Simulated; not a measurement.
All cells: G0W0@PBE, full frequency by contour deformation, all-electron datasets in plane waves (scalar-relativistic, Gaussian nuclei); response cutoff 200 eV, empty bands to 200 eV, primitive cells on a 4×4×4 mesh, no spin-orbit coupling. Band edges are those of the mesh. The mesh is coarse, the sums aren't at the basis limit and many cells are compressed or hypothetical, so the values aren't those of the ambient crystals.

(1) Which cell has the G0W0 gap between the Kohn-Sham band edges equal to 5.45 eV?
A.
```
Tl Cl
1.0
     3.80000    0.00000    0.00000
     0.00000    3.80000    0.00000
     0.00000    0.00000    3.80000
Tl Cl
1 1
Cartesian
  0.0000 0.0000 0.0000
  1.9000 1.9000 1.9000
```
B.
```yaml
crystal:
  lattice:
    - [0.00000, 2.74543, 2.74543]
    - [2.74543, 0.00000, 2.74543]
    - [2.74543, 2.74543, 0.00000]
  atoms:
    - { symbol: Ca, position: [0.00000, 0.00000, 0.00000] }
    - { symbol: S, position: [0.50000, 0.50000, 0.50000] }
```
C.
```
CELL_PARAMETERS angstrom
0.00000 2.28000 2.28000
2.28000 0.00000 2.28000
2.28000 2.28000 0.00000
ATOMIC_POSITIONS crystal
Na 0.00000 0.00000 0.00000
F 0.50000 0.50000 0.50000
```
D.
```yaml
crystal:
  lattice:
    - [1.35100, 0.78000, 4.56767]
    - [-1.35100, 0.78000, 4.56767]
    - [0.00000, -1.56000, 4.56767]
  atoms:
    - { symbol: Al, position: [0.00000, 0.00000, 0.00000] }
    - { symbol: Li, position: [0.50000, 0.50000, 0.50000] }
    - { symbol: O, position: [0.25000, 0.25000, 0.25000] }
    - { symbol: O, position: [0.75000, 0.75000, 0.75000] }
```
E.
```cif
data_structure
_symmetry_space_group_name_H-M 'P 1'
_symmetry_Int_Tables_number 1
_cell_length_a 3.4868
_cell_length_b 3.4868
_cell_length_c 3.4868
_cell_angle_alpha 60.000
_cell_angle_beta 60.000
_cell_angle_gamma 60.000
_cell_volume 29.98
loop_
_atom_site_label
_atom_site_type_symbol
_atom_site_fract_x
_atom_site_fract_y
_atom_site_fract_z
_atom_site_occupancy
Hf1 Hf 0.00000 0.00000 0.00000 1
O1 O 0.25000 0.25000 0.25000 1
O2 O 0.75000 0.75000 0.75000 1
```

Answers

(1) E. The others: NaF 10.94 eV, LiAlO2 9.63 eV, CaS 3.74 eV, TlCl 3.15 eV.

Model cells at fixed atoms, which needn't be the relaxed known crystals.
